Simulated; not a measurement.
**Two states of NiF$_{2}$**

```
Ni F
1.0
     4.64728    0.00000    0.00000
     0.00000    4.64728    0.00000
     0.00000    0.00000    3.05490
Ni F
2 4
Cartesian
  0.0000 0.0000 0.0000
  2.3236 2.3236 1.5274
  1.4128 1.4128 0.0000
  3.2345 3.2345 0.0000
  3.7364 0.9109 1.5274
  0.9109 3.7364 1.5274
```

Level: r2SCAN; 500 eV; 5×5×8 Γ-centred mesh; fermi-dirac occupations (width 0.1 eV); the program, fixed geometry.

State A: Ni1 up, Ni2 up (collinear spin). State B: Ni1 up, Ni2 down (collinear spin).

Which state is lower, and how do they differ?

State B is lower by 10.8 meV an atom at zero smearing.

```tsv
state	free energy (meV/atom)	largest moment in a small sphere (μB)	net moment (μB/cell)	gap on mesh (eV)	pressure (GPa)	largest force (eV/Å)
A	10.8	1.73	4.00	2.49	1.0	0.07
B	0.0	1.71	0.00	3.07	0.6	0.10
```

Origin: a known structure type with other elements, at an estimated volume, so it need not be a known compound. Caveats: gaps of Fe, Co and Ni magnets come out low on these datasets; an odd or shifted mesh can miss the band edges, so this level's true gap may be smaller.

Timing: of two timed runs behind this (inputs of 6 atoms), the shorter needed 83 s of wall time and the longer 2 min, on one thread (processor not recorded). The program was a development build.
